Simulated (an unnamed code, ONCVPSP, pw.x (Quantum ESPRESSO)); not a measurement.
What a changed setting does to a pw.x run (fcc Hf)

Potential: optimised norm-conserving Vanderbilt (ONCV), ONCVPSP 4.0.1.1 (patched build), PBEsol; core [Kr] 4d10 4f14, reference 5s2 5p6 5d2 6s1 6p1; waves: 5s+6s: rc 1.95 bohr, ncon 3, nbas 6, qcut 7.4 1/bohr, 2 projectors; 5p+6p: rc 2.55 bohr, ncon 4, nbas 7, qcut 4.3 1/bohr, 2 projectors; 5d: rc 3.20 bohr, ncon 3, nbas 7, qcut 5.1 1/bohr, 3 projectors, debl 1.4 Ha; local part: polynomial inside 1.30 bohr (lpopt 5, dvloc0 4 Ha); core correction: Teter function, fcfact 5.25, rcfact 1.28.

The reference run (k-mesh 13³, cutoffs 50/200 Ry, Fermi–Dirac 0.01 Ry, mixing_beta 0.4, conv_thr 1e-9, no spin) gives -1.12 GPa at 21.622 Å³/atom, where all-electron LAPW gives 0.13 GPa. This run, with its own iteration cap, changes k-mesh points per axis to 1, a wrong or extreme entry chosen on purpose.

```
&control
  calculation='scf', prefix='x', pseudo_dir='./', outdir='./tmp', tstress=.true., disk_io='none'
/
&system
  ibrav=0, nat=1, ntyp=1, ecutwfc=50, ecutrho=200, nbnd=14,
  occupations='smearing', smearing='fd', degauss=0.01
/
&electrons
  conv_thr=1e-09, mixing_beta=0.4, electron_maxstep=70
/
ATOMIC_SPECIES
Hf 1.0 Hf.UPF
CELL_PARAMETERS angstrom
  0.00000000 2.21116910 2.21116910
  2.21116910 0.00000000 2.21116910
  2.21116910 2.21116910 0.00000000
ATOMIC_POSITIONS crystal
Hf 0.0000 0.0000 0.0000
K_POINTS automatic
1 1 1 0 0 0
```

```bash
pw.x < Hf.scf.in > Hf.scf.out
```

**Question.** How does the run end?

**Answer.** It converges in 7 iterations; the free energy moves by -1.68 eV/atom and the pressure by +53.78 GPa. The result is not a property of the crystal.

```
Message from routine setup:
     using ibrav=0 with symmetry is DISCOURAGED, use correct ibrav instead
     lattice parameter (alat)  =       5.9093  a.u.
     unit-cell volume          =     145.9125 (a.u.)^3
     number of electrons       =        12.00
     number of Kohn-Sham states=           14
     kinetic-energy cutoff     =      50.0000  Ry
     charge density cutoff     =     200.0000  Ry
     scf convergence threshold =      1.0E-09
     Exchange-correlation= PBESOL
     number of k points=     1  Fermi-Dirac smearing, width (Ry)=  0.0100
     iteration #  1     ecut=    50.00 Ry     beta= 0.40
     total energy              =    -108.87864833 Ry
     estimated scf accuracy    <       0.01406296 Ry
     iteration #  2     ecut=    50.00 Ry     beta= 0.40
     total energy              =    -108.87891981 Ry
     estimated scf accuracy    <       0.00484843 Ry
     iteration #  3     ecut=    50.00 Ry     beta= 0.40
     total energy              =    -108.87902892 Ry
     estimated scf accuracy    <       0.00001461 Ry
     iteration #  4     ecut=    50.00 Ry     beta= 0.40
     total energy              =    -108.87903145 Ry
     estimated scf accuracy    <       0.00000099 Ry
     iteration #  5     ecut=    50.00 Ry     beta= 0.40
     total energy              =    -108.87903125 Ry
     estimated scf accuracy    <       0.00000031 Ry
     iteration #  6     ecut=    50.00 Ry     beta= 0.40
     total energy              =    -108.87903132 Ry
     estimated scf accuracy    <          4.7E-09 Ry
     iteration #  7     ecut=    50.00 Ry     beta= 0.40
     the Fermi energy is    16.6564 ev
!    total energy              =    -108.87903132 Ry
     estimated scf accuracy    <          2.3E-10 Ry
     smearing contrib. (-TS)   =      -0.03819085 Ry
     The total energy is F=E-TS. E is the sum of the following terms:
     one-electron contribution =     -19.67843208 Ry
     hartree contribution      =      14.15669100 Ry
     xc contribution           =     -24.31712439 Ry
     ewald contribution        =     -79.00197500 Ry
     convergence has been achieved in   7 iterations
          total   stress  (Ry/bohr**3)                   (kbar)     P=      526.66
     Message from routine punch:
     Nothing written, as per user request (disk_io='none')
```

The run took about 0.8 s on one core of a shared host (Neoverse-N1, 64 threads, 124 GiB, load 54).

The version of Quantum ESPRESSO was 7.5.
